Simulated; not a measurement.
Relaxing an invented HfVSe4 structure

All numbers below come from an electronic-structure code, DFT PBE, scalar-relativistic, plane waves, PAW. Cutoff 420 eV, Gaussian smearing, Γ-centred meshes. Cell and atoms relax first on a coarse mesh, the cell is then made exact in the group found at 0.06 to 0.08 Å, and last on a converged mesh; the steps can't lower the symmetry of their start. Collinear spin, starting moments V 2.0 μB.

The guess for HfVSe4 was proposed by analogy with related compounds (P2/m, No. 10). Its size is a guess.

```cif
data_structure
_symmetry_space_group_name_H-M 'P2/m'
_symmetry_Int_Tables_number 10
_cell_length_a 6.2000
_cell_length_b 3.5800
_cell_length_c 6.3000
_cell_angle_alpha 90.000
_cell_angle_beta 90.000
_cell_angle_gamma 90.000
_cell_volume 139.83
loop_
_atom_site_label
_atom_site_type_symbol
_atom_site_symmetry_multiplicity
_atom_site_Wyckoff_symbol
_atom_site_fract_x
_atom_site_fract_y
_atom_site_fract_z
_atom_site_occupancy
Hf1 Hf 1 a 0.00000 0.00000 0.00000 1
V1 V 1 e 0.50000 0.50000 0.00000 1
Se1 Se 2 m 0.66700 0.00000 0.75000 1
Se2 Se 2 n 0.83300 0.50000 0.25000 1
```

Energies over the elements count from the elements' standard structures at the same level, with no fitted energy shifts.

Question: Where does the relaxation end?

Answer: The symmetry stays P2/m (No. 10). The volume per atom grows by 8.4 %, from 23.3 to 25.3 Å³. The shortest distance goes from 2.60 Å (Hf–Se and V–Se) to 2.54 Å (V–Se). The end is written in a standard setting, so origin, axes and order of atoms can differ from the start's. Conventional cell: a = 6.238 Å, b = 3.582 Å, c = 6.784 Å, β = 90.2°. Around Hf lie 6 Se at 2.65–2.66 Å, 2 Hf at 3.58 Å and 4 V at 3.60 Å; V is surrounded by 6 Se at 2.54–2.57 Å, 2 V at 3.58 Å and 4 Hf at 3.60 Å; Se on its first site has 2 V at 2.54 Å and 1 Hf at 2.66 Å; around Se on its second site lie 1 V at 2.57 Å and 2 Hf at 2.65 Å.

```xyz
6
Lattice="6.2377 0.0000 0.0000 0.0000 3.5819 0.0000 -0.0293 0.0000 6.7836" Properties=species:S:1:pos:R:3 pbc="T T T"
Hf    0.0000    0.0000    0.0000
V     3.1189    1.7909    0.0000
Se    4.0632    0.0000    1.5364
Se    2.1453    0.0000    5.2473
Se    5.0972    1.7909    5.1732
Se    1.1112    1.7909    1.6104
```

Question: How does it come out in energy, and is it a metal?

Answer:

| Property | Result |
| --- | --- |
| Formation energy | −0.97 eV/atom |
| Gap on the 6×8×6 mesh of the 6-atom cell | 0 eV (a metal) |
| Net moment per atom | 0.19 μB |
| Moment by site | V 1.2 μB |

It lies below the elements, which doesn't yet make it stable against other compounds or structures.

The last run used collinear spin and Gaussian smearing of 0.10 eV. Weakly bound directions are ill-defined at this level, which has no dispersion term. These runs have no spin–orbit coupling, which can matter for Hf. No Hubbard U is applied to the 3d shell of V. The reference form of Se is held partly by dispersion forces, which this level lacks. The magnetic state reached may not be the lowest. Symmetry constrained the relaxation, so the result can be a saddle point. Site moments count only spheres around the atoms; the net moment includes the space between them.

Of two of the runs behind this (PBE cell relaxation; inputs of 6 atoms), the shorter took 67 s of wall time and the longer 25 min, on one thread of Arm Neoverse V1. Launch command: `dft run input.yaml --threads 1 --pin off --max-ram 2560MiB --backend cpu --events-out ev --progress --plain --runs-dir out`. The hosts were shared, and the program was a development build.
